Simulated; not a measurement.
The calculation used DFT PBE, scalar-relativistic, plane waves, PAW. Settings: cutoff 420 eV, Γ-centred meshes spaced at most about 0.3 Å⁻¹, and about 0.25 Å⁻¹ or finer for metals (2π included), Gaussian smearing. Collinear spin in cells that started with moments and kept them past the coarse steps, no spin elsewhere.

These are static total energies at zero pressure. All come from trial cells, and lower structures may exist.

Question: These unrelaxed guesses for TaMnB3 are each relaxed within their symmetry. Order them by the energy at which they end, lowest first.
1.

```xyz
5
Lattice="3.7873 0.0000 0.0000 0.0000 3.7873 0.0000 0.0000 0.0000 3.7873" Properties=species:S:1:pos:R:3 pbc="T T T"
Ta    1.8936    1.8936    1.8936
Mn    0.0000    0.0000    0.0000
B     0.0000    1.8936    1.8936
B     1.8936    0.0000    1.8936
B     1.8936    1.8936    0.0000
```

2.

```xyz
5
Lattice="3.6037 0.0000 0.0000 0.0000 3.6037 0.0000 0.0000 0.0000 3.6037" Properties=species:S:1:pos:R:3 pbc="T T T"
Ta    1.8018    1.8018    1.8018
Mn    0.0000    0.0000    0.0000
B     1.8018    0.0000    0.0000
B     0.0000    1.8018    0.0000
B     0.0000    0.0000    1.8018
```

3.

```xyz
5
Lattice="3.8835 0.0000 0.0000 -1.9418 3.3632 0.0000 0.0000 0.0000 4.3032" Properties=species:S:1:pos:R:3 pbc="T T T"
Ta    0.0000    0.0000    0.0000
Mn    0.0000    0.0000    2.1516
B     1.9418    0.0000    2.1516
B    -0.9709    1.6816    2.1516
B     0.9709    1.6816    2.1516
```

Answer: 2 (ends in Pm-3m, cubic perovskite type, 0 meV/atom), 3 (ends in P6/mmm, 100 meV/atom), 1 (ends in Pm-3m, cubic perovskite type, 0.86 eV/atom). Even the lowest end lies +0.57 eV/atom against the elements.

These runs have no spin–orbit coupling, which can matter for Ta. Another magnetic order may lie lower. Trial moments died out on the coarse mesh in Pm-3m and P6/mmm; another magnetic start might hold. Cells relaxed within their symmetry can be saddle points. Some candidate types were left out of the draw beforehand, so a known form may be missing.

Wall time of the runs with 5 atoms in the input, where recorded: PBE single point (2 runs), 13 to 14 s each; PBE cell relaxation (3 runs), 32 to 75 s each. They ran on one thread of Arm Neoverse N1. Launch command: `dft run input.yaml --threads 1 --pin off --max-ram 2560MiB --backend cpu --events-out ev --progress --plain --runs-dir out`. This isn't a like-for-like benchmark. The hosts were shared with other jobs. The program was a development build.
